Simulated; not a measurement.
## RbAuBr3: reading a single point

```
Au Rb Br
1.0
     3.17913    3.73951    5.56487
     3.17913   -3.73951    5.56487
     8.22674    0.00000    0.00000
Au Rb Br
2 2 6
Direct
  0.00000 0.00000 0.00000
  0.50000 0.50000 0.50000
  0.73280 0.73280 0.76430
  0.26720 0.26720 0.23570
  0.27012 0.80132 0.18228
  0.19868 0.72988 0.81772
  0.72988 0.19868 0.81772
  0.80132 0.27012 0.18228
  0.71716 0.71716 0.35074
  0.28284 0.28284 0.64926
```

Single point with PBE, no spin polarisation. Cutoff 420 eV, PAW datasets, 4×4×4 Γ-centred k mesh, fermi-dirac filling (width 0.1 eV).

- Electronic structure: The gap is 0.67 eV, indirect (the least direct gap found is 0.71 eV). A semilocal functional usually gives too small a gap.
- Band edges: Within 0.7 eV of the edges, the states project mainly on Br p (68 %) and Au d (26 %) below the gap and on Br p (66 %) and Au d (30 %) above it.
- Stress: The pressure is 1.0 GPa (compression positive), so with the atoms held at these fractions the cell would first expand.
- Forces: The largest is on Br9 (and as large on other atoms): 0.21 eV/Å, components (0.06, 0.00, 0.20). It makes 168° with the line to a nearest neighbour, Au2 at 2.42 Å, pointing away from it.
- Formation energy: -0.87 eV an atom against the elements' usual phases (free molecules for gases, crystals otherwise, with no correction for O₂ or N₂), so it is bound against them; other compounds may still compete. Relaxing would lower it.

Origin: a known structure type with other elements, at an estimated volume, so it need not be a known compound. Caveats: no spin-orbit coupling, which can shift this gap by tenths of an eV.

It took 77 s on 1 thread of Arm Neoverse V1, on a shared host, peak memory 1.1 GiB, starting from a saved density. The time holds forces, stress, DOS, bands, ELF.
